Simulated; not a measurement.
input.yaml (unnamed code)

```yaml
crystal:
  lattice:
    - [-1.4423516869, 1.4423516869, 1.4423516869]
    - [1.4423516869, -1.4423516869, 1.4423516869]
    - [1.4423516869, 1.4423516869, -1.4423516869]
  atoms:
    - { symbol: Cu, position: [0.0, 0.0, 0.0] }
hamiltonian:
  xc: hse06
  pseudopotentials:
    kind: paw
    paw:
      Cu: "pseudopotentials/Cu.paw"
basis:
  ecutwfc: 420
  fft_grid_basis: typed
kpoints:
  mp_grid: { grid: [8, 8, 8], shift: [0, 0, 0] }
magnetization:
  spin_polarized: false
scf:
  occupations: { method: fermi_dirac, width: 0.1 }
```

Output

```
Engine: dft, x86_64-unknown-linux-gnu
Pseudopotentials: kind: paw
Pseudopotential: Cu, paw, valence charge 19, recommended cutoff 420 eV (normal) 
Functional definition: HSE06
  parameter a = 0.25
  parameter omega = 0.11/bohr
  exchange = pbe_x - a*pbe_x_sr(omega) + a*exact_x_sr(omega)
  correlation = pbe_c
Crystal: 1 atoms, lattice volume = 12.003 Å³
Basis set: ecut = 420 eV, 225 PW (Γ)
Bands: 14, of which v1, the nominal top of the filled ones, is band 10 counted from 1 (9 counted from 0)
Symmetry: 48 space group operations
Space group: Im-3m (ITA 229), of the structure as read, at distance tolerance 2.3e-5 Å
k-points: 29 of 512
Non-local potential: Cu, projectors of the file, l = 0: 3, l = 1: 2, l = 2: 3, l = 3: 1
PAW form: soft (Blöchl's): semilocal exchange-correlation on the pseudo side does not see the compensation charge
PAW frozen core: Cu, regenerated for the run's functional, and the local potential with it (the file was generated under x = pbe(κ = 0.804, μ = 0.2195149727645171), c = pbe(β = 0.06672455060314922))
PAW one-centre angular grid: Cu, 590 points (default); XC on 64 Gauss nodes
Initial density: superposition of atomic densities (neutral atoms: chi_scale 0, normalization atom), corrected by the library's trained network
Initial wavefunctions: pseudopotential atomic-orbital guess
Functional: x = pbe(κ = 0.804, μ = 0.2195149727645171), c = pbe(β = 0.06672455060314922), warm-up for x = pbe(κ = 0.804, μ = 0.2195149727645171) + 0.25 (exact − pbe) at short range (hse, ω = 0.20786987370883472 Å⁻¹), c = pbe(β = 0.06672455060314922); HSE06 as pw.x's `hse` composes it (authors' and Libxc's form: `xc: wpbeh`)
SCF iter   1: F=—  HF=-6625.115114 eV  |F-HF|=—  |Δ(HF+E_count)|=         —  Δρ=3.48e-3  dr2=8.03e-4  ethr=1.77e-3  ⟨swp⟩=8.1  Hψ=1813  notcnv=0
iter 2 solved again at ethr=4.47e-8 eV; its pass at ethr=4.23e-6 eV (dr2=8.48e-6 eV) is discarded
SCF iter   2: F=—  HF=-6625.114993 eV  |F-HF|=—  |Δ(HF+E_count)|=   1.21e-4  Δρ=6.11e-4  dr2=8.63e-6  ethr=4.47e-8  ⟨swp⟩=4.0  Hψ=1740  notcnv=0  defer=1
SCF iter   3: F=—  HF=-6625.115003 eV  |F-HF|=—  |Δ(HF+E_count)|=   9.47e-6  Δρ=3.33e-4  dr2=4.32e-6  ethr=4.47e-8  ⟨swp⟩=3.0  Hψ=819  notcnv=0
SCF iter   4: F=—  HF=-6625.115007 eV  |F-HF|=—  |Δ(HF+E_count)|=   3.79e-6  Δρ=9.60e-6  dr2=2.53e-9  ethr=2.27e-8  ⟨swp⟩=3.0  Hψ=740  notcnv=0
SCF iter   5: F=—  HF=-6625.115007 eV  |F-HF|=—  |Δ(HF+E_count)|=   3.10e-8  Δρ=3.08e-6  dr2=3.62e-10  ethr=1.33e-11  ⟨swp⟩=4.3  Hψ=1192  notcnv=0
SCF iter   6: F=-6625.115007 eV  HF=-6625.115007 eV  |F-HF|=7.28e-12  |Δ(HF+E_count)|=  3.00e-11  Δρ=1.36e-6  dr2=6.86e-11  ethr=1.91e-12  ⟨swp⟩=3.0  Hψ=840  notcnv=0
SCF 1 converged in 6 iterations: F = -6625.115007 eV  dr2 = 6.86e-11
Initial density: handed on by an earlier stage of this run
Initial wavefunctions: those handed on with the density
Functional: x = pbe(κ = 0.804, μ = 0.2195149727645171) + 0.25 (exact − pbe) at short range (hse, ω = 0.20786987370883472 Å⁻¹), c = pbe(β = 0.06672455060314922); HSE06 as pw.x's `hse` composes it (authors' and Libxc's form: `xc: wpbeh`)
Exchange kernel: α = 0.2500, screened, ω = 0.2079 Å⁻¹, Wigner–Seitz truncation, v(0) = 1044.6944 eV·Å³, q-mesh 8×8×8, nearest image of the exchange supercell L = 19.99 Å, pair-density grid 12×12×12, without the augmentation charges, whose exchange is taken in its separable form by FFT convolution over the k-point mesh (sized by the pseudopotential files, 15×15×15 at the most), smooth part of the exact exchange by density-matrix convolution
Frozen-core exchange: fock
iter 1 solved again at ethr=2.19e-3 eV; its pass at ethr=1.00e-1 eV (dr2=4.16e-1 eV) is discarded
SCF iter   1: F=—  HF=-6624.187346 eV  |F-HF|=—  |Δ(HF+E_count)|=         —  Δρ=7.88e-2  dr2=4.75e-1  ethr=2.19e-3  ⟨swp⟩=2.0  Hψ=1625  notcnv=0
SCF iter   2: F=—  HF=-6624.193240 eV  |F-HF|=—  |Δ(HF+E_count)|=   5.89e-3  Δρ=6.56e-2  dr2=3.13e-1  ethr=2.19e-3  ⟨swp⟩=3.1  Hψ=1088  notcnv=0
SCF iter   3: F=—  HF=-6624.091422 eV  |F-HF|=—  |Δ(HF+E_count)|=   1.02e-1  Δρ=1.20e-2  dr2=1.42e-2  ethr=1.42e-3  ⟨swp⟩=3.0  Hψ=948  notcnv=0
SCF iter   4: F=—  HF=-6624.089397 eV  |F-HF|=—  |Δ(HF+E_count)|=   2.02e-3  Δρ=8.11e-4  dr2=2.36e-3  ethr=5.83e-5  ⟨swp⟩=2.1  Hψ=696  notcnv=0
SCF iter   5: F=—  HF=-6624.101551 eV  |F-HF|=—  |Δ(HF+E_count)|=   1.22e-2  Δρ=6.88e-3  dr2=3.52e-3  ethr=2.82e-7  ⟨swp⟩=4.0  Hψ=1204  notcnv=0
SCF iter   6: F=—  HF=-6624.100814 eV  |F-HF|=—  |Δ(HF+E_count)|=   7.37e-4  Δρ=5.94e-4  dr2=7.22e-5  ethr=2.82e-7  ⟨swp⟩=4.0  Hψ=1119  notcnv=0
SCF iter   7: F=—  HF=-6624.100998 eV  |F-HF|=—  |Δ(HF+E_count)|=   1.84e-4  Δρ=1.06e-3  dr2=8.63e-5  ethr=1.39e-7  ⟨swp⟩=2.7  Hψ=714  notcnv=0
SCF iter   8: F=-6624.100979 eV  HF=-6624.100979 eV  |F-HF|=1.93e-7  |Δ(HF+E_count)|=   1.83e-5  Δρ=4.87e-5  dr2=5.84e-6  ethr=1.39e-7  ⟨swp⟩=3.0  Hψ=824  notcnv=0
SCF 2 stopped early in 8 iterations: F = -6624.100979 eV  dr2 = 5.84e-6
hybrid outer 1: dexx = +1.377e-2 eV, tail = 8.97e-5 eV
Exchange kernel: α = 0.2500, screened, ω = 0.2079 Å⁻¹, Wigner–Seitz truncation, v(0) = 1044.6944 eV·Å³, q-mesh 8×8×8, nearest image of the exchange supercell L = 19.99 Å, pair-density grid 12×12×12, without the augmentation charges, whose exchange is taken in its separable form by FFT convolution over the k-point mesh (sized by the pseudopotential files, 15×15×15 at the most), smooth part of the exact exchange by density-matrix convolution
Frozen-core exchange: fock
SCF iter   1: F=—  HF=-6624.101347 eV  |F-HF|=—  |Δ(HF+E_count)|=         —  Δρ=6.65e-5  dr2=2.13e-7  ethr=2.36e-6  ⟨swp⟩=3.0  Hψ=896  notcnv=0
iter 2 solved again at ethr=7.47e-11 eV; its pass at ethr=8.66e-10 eV (dr2=1.42e-8 eV) is discarded
SCF iter   2: F=-6624.101348 eV  HF=-6624.101348 eV  |F-HF|=8.69e-10  |Δ(HF+E_count)|=   8.03e-7  Δρ=2.79e-5  dr2=5.48e-8  ethr=7.47e-11  ⟨swp⟩=2.3  Hψ=2008  notcnv=0  defer=6
SCF 3 converged in 2 iterations: F = -6624.101348 eV  dr2 = 5.48e-8
hybrid outer 2: dexx = +5.790e-7 eV, tail = 2.42e-7 eV, Δε = 9.48e-3 eV (about 7.74e-4 eV left of the loop's levels)
hybrid SCF converged: 2 outer / 10 inner (+6 warm-up), last move |dexx| = 5.79e-7 eV, tail = 2.42e-7 eV
Stability not checked: this state was not tested for a lower state beside it, because the functional holds exact exchange (a hybrid, or Hartree-Fock), whose exchange loop this test does not read (fock_operator; see scf.lower_state_search)
Free energy (F): -6624.101349 eV
Frozen-core exchange: fock
Harris-Foulkes:  -6624.101349 eV  (|F-HF|=8.69e-10)
Internal energy: -6624.082230 eV  (E = F + TS)
E sigma→0 (E₀):  -6624.091789 eV
Entropy (-TS):   -0.019119 eV (-19.119 meV/atom)
Fermi energy:    16.056530 eV
--- Per-component energies (eV) ---
  E_band       = -422.378338
  E_kinetic    = 300.854841
  E_local      = -4105.398623  (includes V_loc(G=0)·N_el)
  E_nonlocal   = 401.566831
  E_hartree    = 1818.773957
  E_xc         = -71.271345
  E_vxc        = -91.099178  (∫ρ·V_xc dr)
  E_exx        = -108.893996  (= α·E_x^exact, valence–valence)
  E_paw        = -1580.516555  (= ΣΔE_a)
  E_vpaw       = -348.059309  (= ΣTr[D̂ρ^β])
  E_aug_tail   = 0.000312  (compensation charges beyond the density's cutoff)
  E_ewald      = -3278.972386
  E_core_change = -0.225266  (= ΣΔE_core)
  E_smearing   = -0.019119  (= −TS)
  E_closure    = -0.000000  (closes the sum)
  Σ components = -6624.101349   (vs F -6624.101349, Δ=-9.09e-13)
--- Band table (eV; the first three rows and the last of 29) ---
  k-point 0: bands = ["-102.2931", "-58.0242", "-58.0242", "-58.0242", "5.9097", "11.6426", "11.6426", "11.6426", "12.6596", "12.6596", "42.2160", "42.2160"]
  k-point 1: bands = ["-102.2907", "-58.0422", "-58.0311", "-58.0246", "6.5744", "11.5301", "11.6404", "11.8930", "12.5683", "12.6762", "37.4967", "40.4794"]
  k-point 2: bands = ["-102.2848", "-58.0860", "-58.0477", "-58.0259", "8.3428", "11.2639", "11.7031", "12.5167", "12.5422", "12.7291", "30.7971", "37.4571"]
  k-point 28: bands = ["-102.2638", "-58.1221", "-58.1221", "-58.1221", "10.0362", "10.0362", "13.3881", "13.3881", "13.3881", "25.2843", "25.2843", "25.2843"]
  guard bands above this table: 2 of the run's 14 bands. The solve was not asked for them (output.publish_guard_bands: true or output.eigenvalues: true publishes all)
```

Launched by

```sh
dft run input.yaml --threads 4 --pin off --max-ram 8192MiB --backend cpu --events-out ev --progress --plain --runs-dir out
```

On 4 threads of AMD EPYC 7R43 64-Core Processor (Zen 3) (shared host) this took about 4.6 s of wall time and 12 s of CPU time, with 0.76 GiB at the peak.
